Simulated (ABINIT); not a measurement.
Crystal: TiP.

```
Ti P
1.0
     0.00000    2.77530    2.77530
     2.77530    0.00000    2.77530
     2.77530    2.77530    0.00000
Ti P
1 1
Cartesian
  2.7753 2.7753 2.7753
  1.3877 1.3877 1.3877
```

The cell was built by a generator and needn't be a form met in nature.

Base run:

```yaml
Program: ABINIT 10.8.3 (patched build)
Functional: SCAN
Potentials_or_basis: JTH PAW PBE v2.0
Cutoff: 653 eV
k_mesh: 8 × 8 × 8
Occupations: fermi-dirac, width 0.05 eV
Spin: no spin polarisation
```

Its results: band gap on the k mesh none (metal or under the smearing width); pressure 2.0 GPa.

Task: The run is repeated on the same cell with these changes: functional from SCAN to PBEsol. What comes out?

Result: Band gap on the k mesh none (metal or under the smearing width); pressure -2.7 GPa.

Caveats: the PAW data sets were made with another functional, which shifts forces and pressure a little.

Wall-clock times with 2 atoms in the input: PBEsol band structure, 78 s; SCAN band structure, 4.3 min. They ran on one thread of Arm Neoverse V2. Launch command: `abinit run.abi > log 2>&1`. This isn't a like-for-like benchmark. The hosts were shared with other jobs.
